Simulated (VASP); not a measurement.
## CdO (zincblende): gaps by functional in VASP

```
Cd O
1.0
     0.00000    2.53572    2.53572
     2.53572    0.00000    2.53572
     2.53572    2.53572    0.00000
Cd O
1 1
Direct
  0.00000 0.00000 0.00000
  0.25000 0.25000 0.25000
```

All runs share this cell. Band v is the last that the valence electrons fill when counted band by band, and c is the next. A negative gap between them is a band overlap, as in a metal.

```
                       level  gap (eV)  least direct gap (eV)  pressure (GPa)
                         PBE      0.00                   0.00             5.0
                      r²SCAN      0.04                   0.04             1.5
                         LDA      0.00                   0.00            -3.7
                      PBEsol      0.00                   0.00             0.1
PBE with spin–orbit coupling      0.05                   0.05               –
```

Timing: 5 timed runs behind this (inputs of 2 atoms) took 13 to 86 s of wall time each (median 20 s), on one MPI rank of Intel Xeon Platinum 8488C. Among them: LDA single point, 13 s; r2SCAN single point, 58 s. This isn't a like-for-like benchmark. The hosts were shared with other jobs.
